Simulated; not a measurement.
**Energy ranking of Ga₂Ge₃O structures**

These are results of DFT PBE, scalar-relativistic, plane waves, PAW, not measurements. All cells share a 420 eV cutoff and Γ-centred k meshes spaced at most about 0.3 Å⁻¹ (about 0.25 or finer for metals, 2π included). No spin polarisation.

The zero of energy is the elements' standard structures at the same level (O₂ as a molecule); no fitted shifts are applied.

Temperature and zero-point effects are left out. Larger cells and other orderings weren't all tried, so the list isn't exhaustive. No dispersion correction is applied, so the spacing and binding between layers, chains or molecules are poorly described (P6/mmm at 34.5 Å³/atom), and this can change margins and order among such cells.

Invented guesses were relaxed alike, and ends that match in structure were merged. ΔE counts from the first row. Coordination counts Ga or Ge atoms around O (for each partner element, those within 1.25 times its shortest distance or 1.15 times the sum of covalent radii, where it is the nearest in units of that sum or under 1.3; the shortest distance is added where it is long for a bond). The ends were matched against large subsets of the Crystallography Open Database and the Materials Project, so a missing match doesn't prove that a structure is unreported.

| # | reached from | type and space group | atoms | Å³/atom | coordination | ΔE (meV/atom) | gap on mesh (eV) | in databases |
| --- | --- | --- | --- | --- | --- | --- | --- | --- |
| 1 | Dy2CuAg3 type (P4mm) | P4mm (No. 99) | 6 | 18.5 | O 2 | 0 | 0.00 | no match |
| 2 | CeGa2Ni3 type (Cmmm) | Cmmm (No. 65) | 6 | 20.8 | O 2 | 146 | 0.00 | no match |
| 3 | random cell | P4/mmm (No. 123) | 6 | 20.7 | O 4 from 2.5 Å | 304 | 0.00 | no match |
| 4 | random cell | P6/mmm (No. 191) | 6 | 34.5 | O 2 | 467 | 0.00 | no match |
| 5 | GdB2Ru3 type (P6/mmm) | P6/mmm (No. 191) | 6 | 19.3 | O 6 from 2.9 Å | 618 | 0.00 | no match |

The lowest: Space group P4mm (No. 99), tetragonal, a = 3.756 Å, c = 7.869 Å. Around Ga on its first site lie 2 Ge at 2.63–2.64 Å and 4 O at 2.66 Å; around Ga on its second site lie 1 O at 2.09 Å and 4 Ge at 2.73 Å; Ge on its first site is surrounded by 5 Ge at 2.60–2.72 Å and 1 Ga at 2.64 Å; around Ge on its second site lie 1 Ge at 2.60 Å and 5 Ga at 2.63–2.73 Å; O is surrounded by 1 Ge at 1.94 Å, 1 Ga at 2.09 Å and 4 Ga at 2.66 Å; 1 more site not described. Its energy over the elements is −0.17 eV/atom. A negative formation energy is needed for stability but isn't enough: competing phases decide. An observed structure of this formula, if there is one, may be missing.

```
CELL_PARAMETERS angstrom
3.75640 0.00000 0.00000
0.00000 3.75640 0.00000
0.00000 0.00000 7.86892
ATOMIC_POSITIONS crystal
Ga 0.00000 0.00000 0.08660
Ga 0.50000 0.50000 0.33907
Ge 0.00000 0.00000 0.75174
Ge 0.00000 0.00000 0.42129
Ge 0.50000 0.50000 0.82765
O 0.50000 0.50000 0.07365
```

The second: Space group Cmmm (No. 65), orthorhombic, a = 5.941 Å, b = 8.872 Å, c = 4.740 Å. Ga is surrounded by 6 Ge at 2.67–2.83 Å and 2 Ga at 2.97 Å; Ge on a site of symmetry m2m is surrounded by 1 O at 1.81 Å and 4 Ga at 2.83 Å; around Ge on a site of symmetry mmm lie 4 Ga at 2.67 Å; around O lie 2 Ge at 1.81 Å. Counting Ga or Ge atoms around O, the first and the second both have O 2. The first holds Ge–Ge nets (shortest 2.60 Å); in the second the shortest Ge–Ge distance is 3.08 Å. Cells relaxed within their symmetry can be saddle points.

Space group Cmmm (No. 65). a = 5.941 Å, b = 8.872 Å, c = 4.740 Å, α = 90.00°, β = 90.00°, γ = 90.00°
```csv
atom,site,symmetry,x,y,z
Ga,4f,..2/m,0.2500,0.2500,0.5000
Ge,4i,m2m,0.5000,0.2043,0.0000
Ge,2d,mmm,0.0000,0.0000,0.5000
O,2b,mmm,0.5000,0.0000,0.0000
```

Some types were kept out of the candidates beforehand, so the set may lack a known form.
